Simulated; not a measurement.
# Transmission past a defect: Cu wire along [110], 3 atoms a period, Si in place of one Cu, part 2 of 4

What does the defect do to the conductance?

DFT PBE, plane waves, PAW; relaxation of a wire's period (the session's first sound run).

So far. Step 2 (Relaxing the period): The cell's length comes to 2.397 Å with spin left out.

## Step 3: The wire at its relaxed period

This step: DFT PBE, plane waves, PAW; channels and complex bands of a perfect wire.

At the relaxed period the Bloch states of the perfect wire are found at each energy: those that move forward count the open channels, and those that decay describe how a disturbance dies away inside the wire itself. An energy step of 0.035 eV is under the 0.039 eV that the program asks for its thermal average at 300 K.

Contents of input.yaml:

```yaml
crystal:
  lattice:
    - [8.615, 0.0, 0.0]
    - [0.0, 9.367, 0.0]
    - [0.0, 0.0, 2.3965540332]
  atoms:
    - { symbol: Cu, position: [0.396886964, 0.370883344, 0.0] }
    - { symbol: Cu, position: [0.600886549, 0.499989197, 0.5] }
    - { symbol: Cu, position: [0.396886964, 0.62909505, 0.0] }
kpoints:
  mp_grid: { grid: [1, 1, 34] }
scf:
  occupations: { method: fermi_dirac, width: 0.05 }
hamiltonian:
  xc: pbe
output:
  transmission:
    e_range: [-1.26, 1.26]
    de: 0.035
    kmesh: [1, 1]
    reduced_basis: true
    leads: [[0, 0]]
basis:
  ecutwfc: "350 eV"
```

Run with:

```bash
$ dft run input.yaml --threads 4 --pin off --max-ram 16384MiB --backend cpu --events-out ev --progress --plain --runs-dir out
```

Numbers of over 12 decimals in the logs are rounded to 6 here.

Output:

```text
Warning: basis.ecutwfc = 350 eV is below the records' recommended 420 eV, and the density's cutoff is lower with it unless basis.ecutrho_ratio is high enough to keep the records' density cutoff: compare with a run at a higher cutoff
[...]
Crystal: 3 atoms, lattice volume = 193.394 Å³
Basis set: ecut = 350 eV, 2889 PW (Γ)
Bands: 35, of which v1, the nominal top of the filled ones, is band 29 counted from 1 (28 counted from 0)
Symmetry: 4 space group operations
[...]
k-points: 18 of 34
[...]
SCF iter   1: F=—  HF=-19871.957217 eV  |F-HF|=—  |Δ(HF+E_count)|=         —  Δρ=4.23e-3  dr2=5.09e-2  ethr=1.77e-3  ⟨swp⟩=7.2  Hψ=2839  notcnv=0  defer=1
[...]
SCF iter   9: F=-19871.950672 eV  HF=-19871.950672 eV  |F-HF|=8.68e-9  |Δ(HF+E_count)|=   1.06e-8  Δρ=2.46e-6  dr2=9.15e-9  ethr=1.75e-10  ⟨swp⟩=7.9  Hψ=1746  notcnv=0
SCF 1 converged in 9 iterations: F = -19871.950672 eV  dr2 = 9.15e-9
[...]
transmission: 3 of 18 steps passed
transmission: 6 of 18 steps passed
[...]
transmission: 18 of 18 steps passed
SCF converged after 9 iterations
Free energy (F): -19871.950672 eV
[...]
Internal energy: -19871.938160 eV  (E = F + TS)
E sigma→0 (E₀):  -19871.944416 eV
Entropy (-TS):   -0.012511 eV (-4.170 meV/atom)
Fermi energy:    -0.707448 eV
[...]
--- Band table (eV; the first three rows and the last of 18) ---
  k-point 0: bands = [... 25 lower, -1.7507, -1.7067, -1.6944, -1.4674, -1.2942, 0.8015, 1.6657, 1.6748, ... 2 higher]
  k-point 1: bands = [... 25 lower, -1.7756, -1.7222, -1.7141, -1.4341, -1.2624, 0.8406, 1.7021, 1.7046, ... 2 higher]
  k-point 2: bands = [... 25 lower, -1.8326, -1.7661, -1.7639, -1.3520, -1.1744, 0.9544, 1.7931, 1.8089, ... 2 higher]
  k-point 17: bands = [... 25 lower, -1.9168, -1.5133, 0.9530, 1.3568, 3.4611, 4.9116, 5.6513, 5.7178, ... 2 higher]
--- Transmission ---
  basis      : 595 plane waves across, 3 finite elements along
  points     : 1, standing for a mesh of 1 x 1
  filling    : by the input's occupations and mesh, since the crystals that have channels conduct as metals do. If one of these is a semiconductor, that mesh has misplaced its level
  energies   : 73 from -1.260000 to 1.260000 eV about the Fermi level, 0.035000 eV apart; the leads are filled to 0.000000 eV, and channels, transmission and decay are at 0.000000 eV
  crystal 0  : Cu3, at the sites [0, 0], period 2.3966 Å: whole cells are its period
    offset         : up to 0.0000 Å between an atom of the period and one for which it stands
    filled         : 14.7 meV under the level at which it is neutral
    channels       : 3.000000e0 a spin
    conductance    : 2.8804e14 S/m² at 300 K; may be off by some 0.0 % by where its bands' edges are placed, 0.0 % from the distance to neutral
```

Run time: 39 s. Hardware: 4 threads of Arm Neoverse V1, shared host; peak memory 0.88 GiB; 2.2 min of CPU time.

The column dr2 measures how far the density is from self-consistency, as an energy; F and HF (Harris–Foulkes) agree once it is small.

Numbers from this step:

```
energy at zero smearing                                  : -19871.9444 eV
channels at the energy nearest the Fermi level, one spin : 3
conductance of the lead as this run defines it           : 3.000 G₀
band gap                                                 : 0 eV
```

Table of open channels of the lead, one spin by energy, zero at the Fermi level:

energy (eV), open channels of the lead, one spin and a bar from the least value:
```
    -1.26       4.00 ######################
    -1.19       5.00 ##############################
    -1.12       5.00 ##############################
    -1.05       5.00 ##############################
    -0.98       2.00 ########
    -0.91       2.00 ########
    -0.84       2.00 ########
    -0.77       1.00 
    -0.70       2.00 ########
    -0.63       2.00 ########
    -0.59       2.00 ########
    -0.53       3.00 ###############
    -0.46       3.00 ###############
    -0.39       3.00 ###############
    -0.32       3.00 ###############
    -0.24       3.00 ###############
    -0.17       3.00 ###############
    -0.10       3.00 ###############
    -0.04       3.00 ###############
     0.00       3.00 ###############
     0.04       3.00 ###############
     0.10       3.00 ###############
     0.17       3.00 ###############
     0.24       3.00 ###############
     0.32       3.00 ###############
     0.39       3.00 ###############
     0.46       3.00 ###############
     0.53       3.00 ###############
     0.59       3.00 ###############
     0.63       3.00 ###############
     0.70       3.00 ###############
     0.77       3.00 ###############
     0.84       3.00 ###############
     0.91       3.00 ###############
     0.98       3.00 ###############
     1.05       3.00 ###############
     1.12       3.00 ###############
     1.19       3.00 ###############
     1.26       3.00 ###############
```

The slowest values at each energy, most degenerate partners merged, listed up to 1.5 1/Å. Im kz of the slowest decaying states against energy, zero at the Fermi level:

```csv
energy (eV),decay 1 (Å⁻¹),decay 2 (Å⁻¹),decay 3 (Å⁻¹),decay 4 (Å⁻¹)
-1.26,0.0557,0.109,0.131,0.258
-1.16,0.182,0.245,0.288,0.331
-1.05,0.209,0.353,0.409,0.409
-0.94,0.110,0.112,0.152,0.214
-0.84,0.101,0.173,0.222,0.237
-0.77,0.0389,0.120,0.163,0.245
-0.67,0.115,0.229,0.278,0.316
-0.56,0.300,0.303,0.347,0.476
-0.46,0.321,0.356,0.371,0.487
-0.35,0.335,0.389,0.405,0.496
-0.24,0.344,0.404,0.448,0.503
-0.14,0.350,0.415,0.488,0.508
-0.04,0.354,0.424,0.512,0.525
0.00,0.354,0.426,0.512,0.537
0.04,0.354,0.428,0.513,0.548
0.14,0.353,0.433,0.514,0.581
0.24,0.350,0.436,0.513,0.613
0.35,0.345,0.437,0.511,0.643
0.46,0.337,0.436,0.507,0.671
0.56,0.327,0.434,0.502,0.699
0.67,0.315,0.430,0.496,0.725
0.77,0.301,0.425,0.488,0.750
0.84,0.290,0.421,0.482,0.766
0.94,0.270,0.413,0.472,0.789
1.05,0.248,0.404,0.461,0.811
1.16,0.221,0.394,0.447,0.833
1.26,0.188,0.382,0.433,0.853
```

By hand: the program gives 2.8804 × 10^14 S/m² over the cell's cross-section of 80.70 Å² = 8.070 × 10^-19 m², so one cell conducts 2.324 × 10^-4 S. Divided by G0 = 2e²/h = 7.748 × 10^-5 S this is 3.00 G0, a resistance of 4.30 kΩ.

At the computed energy nearest the Fermi level there are 3 channels a spin, and the thermal average gives 3.00 G₀.

(Part 2 of 4 ends here.)

[Logs are printed without paths, hosts, clocks, repeated set-up lines and the standing remarks that a program may print on its own settings, such as how far it seeks lower states.]

[Hosts, paths, dates, database ids (printed as entryN), source tags and the programs' standing remarks are cut or masked in the printed files.]
